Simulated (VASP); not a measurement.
PrS:

```
Pr S
1.0
     0.00000    3.40340    3.40340
     3.40340    0.00000    3.40340
     3.40340    3.40340    0.00000
Pr S
2 2
Direct
  0.00000 0.00000 0.00000
  0.50000 0.50000 0.50000
  0.25000 0.25000 0.25000
  0.75000 0.75000 0.75000
```

The cell comes from a database or a generator and needn't be the stable form of this composition.

Base run:

```yaml
Program: VASP 6.6.1
Functional: PBE
Potentials_or_basis: VASP PAW PBE potentials, release 64 (Pr, S)
Cutoff: 520 eV
k_mesh: 5 × 5 × 5
Occupations: fermi-dirac, width 0.05 eV
Spin: collinear spin, antiferromagnetic start
Starting_moments: "[3.5, -3.5, 0.0, 0.0] μB"
```

Its results: band gap on the k mesh none (metal or under the smearing width); pressure 9.0 GPa; net moment 0.00 μB per cell; site moments Pr +1.98, -1.98; S +0.00 μB.

Question: The run is repeated on the same cell with these changes: spin from collinear spin, antiferromagnetic start to collinear spin, ferromagnetic start; moments at the start from [3.5, -3.5, 0.0, 0.0] to [3.5, 3.5, 0.0, 0.0]. What comes out?

Answer: Band gap on the k mesh none (metal or under the smearing width); pressure 9.1 GPa; net moment 5.60 μB per cell; site moments Pr +2.31; S -0.07 μB.

Caveats: the magnetic or orbital state may not be the lowest; spin-orbit coupling is left out, which moves the levels of the heavy elements; without U or exact exchange the f levels are misplaced, which can close gaps and shift moments and volumes.

Of two timed runs behind this (PBE single point; inputs of 4 atoms), the shorter needed 2.5 min of wall time and the longer 2.6 min, on one MPI rank of AMD EPYC 7R13 (Zen 3). Launch command: `mpirun -np 1 vasp_std > vasp.out`. The hosts were shared, so the times are rough.
